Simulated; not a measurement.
Theory: DFT PBE, scalar-relativistic, plane waves, PAW. Settings: cutoff 420 eV, Γ-centred meshes spaced at most about 0.3 Å⁻¹, and about 0.25 Å⁻¹ or finer for metals (2π included), Gaussian smearing. No spin polarisation.

These are static total energies at zero pressure.

Question: Which of these relaxed structures of Ga3BSb4 is the lowest in energy?
1.

```
CELL_PARAMETERS angstrom
4.20174 0.00000 0.00000
0.00000 4.20174 0.00000
0.00000 0.00000 12.12572
ATOMIC_POSITIONS crystal
Ga 0.00000 0.00000 0.76509
Ga 0.50000 0.50000 0.50000
Ga 0.00000 0.00000 0.23491
B 0.50000 0.50000 0.00000
Sb 0.50000 0.00000 0.63282
Sb 0.00000 0.50000 0.36718
Sb 0.50000 0.00000 0.10153
Sb 0.00000 0.50000 0.89848
```

2.

```
CELL_PARAMETERS angstrom
5.97928 0.00000 0.00000
0.00000 5.97928 0.00000
0.00000 0.00000 5.97928
ATOMIC_POSITIONS crystal
Ga 0.50000 0.00000 0.00000
Ga 0.00000 0.00000 0.50000
Ga 0.00000 0.50000 0.00000
B 0.50000 0.50000 0.50000
Sb 0.72953 0.27047 0.72953
Sb 0.72953 0.72953 0.27047
Sb 0.27047 0.27047 0.27047
Sb 0.27047 0.72953 0.72953
```

3.

```
CELL_PARAMETERS angstrom
4.21160 0.00000 0.00000
-2.10580 3.64736 0.00000
0.00000 0.00000 14.01329
ATOMIC_POSITIONS crystal
Ga 0.66667 0.33333 0.26225
Ga 0.66667 0.33333 0.73957
Ga 0.33333 0.66667 0.00076
B 0.33333 0.66667 0.50288
Sb 0.66667 0.33333 0.45411
Sb 0.66667 0.33333 0.93015
Sb 0.33333 0.66667 0.19168
Sb 0.33333 0.66667 0.66839
```

Answer: 2. The next of these, cell 1, lies 16 meV/atom higher. Forms: cell 2 P-43m; cell 1 P-4m2; cell 3 P3m1. Counting Sb atoms around B and Ga (those within 1.25 times the shortest such distance or 1.15 times the sum of covalent radii): cell 2 has Ga 4, B 4; cell 1 has Ga 4, B 4; cell 3 has Ga 4, B 4. All come from invented guesses. Even the lowest of the cells shown lies +0.06 eV/atom against the elements.

The k mesh leaves some 4 meV/atom of noise in the energy of each metallic cell. These runs have no spin–orbit coupling, which can matter for Sb. Cells relaxed within their symmetry can be saddle points. Some types were kept out of the candidates beforehand, so the set may lack a known form.
